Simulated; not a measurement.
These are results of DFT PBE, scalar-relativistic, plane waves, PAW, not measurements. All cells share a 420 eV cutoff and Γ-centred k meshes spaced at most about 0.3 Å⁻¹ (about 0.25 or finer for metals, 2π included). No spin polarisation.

Temperature and zero-point effects are left out.

Task: Order these relaxed structures of In2Te2O by energy, lowest first, with the energy over the lowest of them.
A.

Space group R3m:H (No. 160). a = 4.219 Å, b = 4.219 Å, c = 29.338 Å, α = 90.00°, β = 90.00°, γ = 120.00°
```tsv
atom	site	symmetry	x	y	z
In	3a	3m	0.0000	0.0000	0.1683
In	3a	3m	0.3333	0.6667	0.2762
Te	3a	3m	0.6667	0.3333	0.1195
Te	3a	3m	0.6667	0.3333	0.3266
O	3a	3m	0.0000	0.0000	0.2377
```

B.

Space group Imm2 (No. 44). a = 4.478 Å, b = 12.395 Å, c = 6.081 Å, α = 90.00°, β = 90.00°, γ = 90.00°
```
atom  site  symmetry       x       y       z
  In    4d       m.. 0.5000  0.1438  0.5390
  Te    4d       m.. 0.0000  0.1497  0.2379
   O    2b       mm2  0.5000  0.0000  0.6961
```

C.

Space group P-3m1 (No. 164). a = 4.436 Å, b = 4.436 Å, c = 10.497 Å, α = 90.00°, β = 90.00°, γ = 120.00°
| atom | site | symmetry | x | y | z |
| --- | --- | --- | --- | --- | --- |
| In | 2c | 3m. | 0.0000 | 0.0000 | 0.8123 |
| Te | 2d | 3m. | 0.3333 | 0.6667 | 0.3111 |
| O | 1a | -3m. | 0.0000 | 0.0000 | 0.0000 |

D.

Space group P4/nmm:1 (No. 129). a = 3.947 Å, b = 3.947 Å, c = 17.061 Å, α = 90.00°, β = 90.00°, γ = 90.00°
| atom | site | symmetry | x | y | z |
| --- | --- | --- | --- | --- | --- |
| In | 2c | 4mm | 0.5000 | 0.0000 | 0.6659 |
| In | 2c | 4mm | 0.0000 | 0.5000 | 0.9385 |
| Te | 2c | 4mm | 0.5000 | 0.0000 | 0.8323 |
| Te | 2c | 4mm | 0.0000 | 0.5000 | 0.6033 |
| O | 2a | -4m2 | 0.5000 | 0.5000 | 0.0000 |

Result: C (0 meV/atom), B (13 meV/atom), D (64 meV/atom), A (97 meV/atom). Counting O or Te atoms around In (for each partner element, those within 1.25 times its shortest distance or 1.15 times the sum of covalent radii, where it is the nearest in units of that sum or under 1.3; a plus sign parts groups by distance over the sum of covalent radii; a slash parts the counts of unlike sites): C has In 4; B has In 4; D has In 5/8+1; A has In 4/3+3. All come from invented guesses.

The k mesh leaves some 4 meV/atom of noise in the energy of each metallic cell. No dispersion correction is applied, so the spacing and binding between layers, chains or molecules are poorly described (P-3m1, P4/nmm, R3m), and this can change margins and order among such cells. These runs have no spin–orbit coupling, which can matter for Te. Cells relaxed within their symmetry can be saddle points. Some candidate types were left out of the draw beforehand, so a known form may be missing.
